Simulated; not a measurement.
Theory: DFT PBE, scalar-relativistic, plane waves, PAW. Settings: cutoff 420 eV, Γ-centred meshes spaced at most about 0.3 Å⁻¹ (2π included), Gaussian smearing. No spin polarisation in the final relaxations.

Temperature and zero-point effects are left out.

Compare these two cells of Cd3HgS4, each relaxed at this level.

A.

```
CELL_PARAMETERS angstrom
-2.97100 2.97100 5.94265
2.97100 -2.97100 5.94265
2.97100 2.97100 -5.94265
ATOMIC_POSITIONS crystal
Cd 0.00000 0.00000 0.00000
Cd 0.25000 0.75000 0.50000
Cd 0.75000 0.25000 0.50000
Hg 0.50000 0.50000 0.00000
S 0.87800 0.87800 0.50411
S 0.37389 0.37389 0.49589
S 0.12200 0.62611 0.00000
S 0.62611 0.12200 0.00000
```

B.

```
CELL_PARAMETERS angstrom
5.94219 0.00000 0.00000
0.00000 5.94219 0.00000
0.00000 0.00000 5.94219
ATOMIC_POSITIONS crystal
Cd 0.00000 0.00000 0.50000
Cd 0.00000 0.50000 0.00000
Cd 0.50000 0.00000 0.00000
Hg 0.50000 0.50000 0.50000
S 0.75189 0.75189 0.75189
S 0.75189 0.24811 0.24811
S 0.24811 0.75189 0.24811
S 0.24811 0.24811 0.75189
```

Problem. Which placement of the atoms is lower in energy, and by how much?

Solution. They are level within the accuracy (under 1 meV/atom apart). The two share one framework of sites and differ in which element sits where. A has Cd and Hg ordered on zinc blende sites, space group I-42m (No. 121), 26.2 Å³/atom and a gap of 0.63 eV on its mesh; B has Cd and Hg ordered on zinc blende sites, space group P-43m (No. 215), 26.2 Å³/atom and a gap of 0.62 eV. Counting S atoms around Cd and Hg (those within 1.25 times the shortest such distance or 1.15 times the sum of covalent radii), A and B both have Cd 4, Hg 4. In A, around Cd on a site of symmetry -42m lie 4 S at 2.57 Å; Hg has 4 S at 2.59 Å; S has 3 Cd at 2.57 Å and 1 Hg at 2.59 Å; 1 more site not described. In B, around Cd lie 4 S at 2.57 Å; Hg has 4 S at 2.59 Å; S is surrounded by 3 Cd at 2.57 Å and 1 Hg at 2.59 Å. Both come from invented guesses.

These runs have no spin–orbit coupling, which can matter for Hg. Kohn–Sham gaps at this level usually fall short of measured ones. The missing spin–orbit coupling can work the other way here. With atoms moved at random, P-43m came back. Other cells relaxed within their symmetry can be saddle points.

Run times: of two of the runs behind this (PBE cell relaxation; inputs of 8 atoms), the shorter took 71 s of wall time and the longer 1.8 min, on one thread of Intel Xeon Platinum 8259CL (Skylake/Cascade Lake). Launch command: `dft run input.yaml --threads 1 --pin off --max-ram 2560MiB --backend cpu --events-out ev --progress --plain --runs-dir out`. The hosts were shared, so the times are rough. The program was a development build.
